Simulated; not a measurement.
## Stability checks on a candidate for MgCd3O4

It was reached by relaxing an invented guess, and it needn't be the stable form of this composition.

Theory: DFT PBE, scalar-relativistic, plane waves, PAW. Settings of the last relaxation (8-atom cell): 420 eV, 8×8×8 k points, Gaussian smearing of 0.10 eV, no spin polarisation.

Space group Pm-3m (No. 221). a = 4.680 Å, b = 4.680 Å, c = 4.680 Å, α = 90.00°, β = 90.00°, γ = 90.00°
```csv
atom,site,symmetry,x,y,z
Mg,1b,m-3m,0.5000,0.5000,0.5000
Cd,3d,4/mm.m,0.0000,0.0000,0.5000
O,1a,m-3m,0.0000,0.0000,0.0000
O,3c,4/mm.m,0.5000,0.5000,0.0000
```

Formation energies are uncorrected and refer to the elements' standard structures at the same level (O₂ as a molecule).

Question: These tests were run: energy against the elements; phonons on a 2×2×2 q mesh. What do they show?

Answer:

```
                       test                             result
energy against the elements                      −1.34 eV/atom
  phonons on a 2×2×2 q mesh  imaginary modes down to 119i cm⁻¹
```

It fails one test: phonons on a 2×2×2 q mesh. So it isn't even a local minimum.

The run for the phonons used an 8×8×8 k mesh and Fermi–Dirac smearing of 0.15 eV.

Wall time of the runs, where recorded: PBE single point (3 runs, 8 atoms), 0.9 to 3.6 s each; PBE cell relaxation (8 atoms), 6.8 s; PBE phonon run, 12 min. They ran on 4 threads of Arm Neoverse V1. The times give a sense of scale, and aren't a controlled comparison. The hosts were shared, so the times are rough. The program was a development build.
